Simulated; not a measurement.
# CuO: changes ranked by their effect on the pressure

```yaml
crystal:
  lattice:
    - [0.00000, 2.26180, 2.26180]
    - [2.26180, 0.00000, 2.26180]
    - [2.26180, 2.26180, 0.00000]
  atoms:
    - { symbol: Cu, position: [0.00000, 0.00000, 0.00000] }
    - { symbol: O, position: [0.25000, 0.25000, 0.25000] }
```

Atom numbers follow the list: Cu1, O2.

The cell was built from the zincblende type and relaxed in the same program, and has space group F-43m; it needn't be a known or the stable phase.

These are results of DFT, PBE, all-electron LAPW, scalar-relativistic, not measurements.

Sampling and basis: a Γ-centred 16×16×16 k mesh, Fermi–Dirac smearing of 0.05 eV, basis error target 1 meV/atom, no spin polarisation.

In this reference run the pressure is 0.0 GPa (positive in compression). Each change below is made alone, on the same k mesh, with fractional coordinates held unless an atom is moved; x, y and z are the Cartesian axes.

(1) One change shifts the pressure by +4.5 GPa. Which?
A. functional lda
B. volume scaled by 0.97
C. spin-orbit coupling on
D. functional pbesol
E. functional r2scan
F. no relativity

Results:

(1) B. The others give: functional pbesol, -7.0 GPa; spin-orbit coupling on, 0.0 GPa; functional r2scan, -5.9 GPa; no relativity, +1.9 GPa; functional lda, -12.8 GPa.

Run times: 7 timed runs behind this (inputs of 2 atoms) took 40 s to 4.5 min of wall time each (median 46 s), on one thread of AMD EPYC 7R43 (Zen 3) or Arm Neoverse V2. Launch command: `dft run input.yaml --threads 1 --pin off --max-ram 2048MiB --backend cpu --events-out ev --progress --plain --runs-dir out`. The hosts were shared, so the times are rough. The program was a development build.
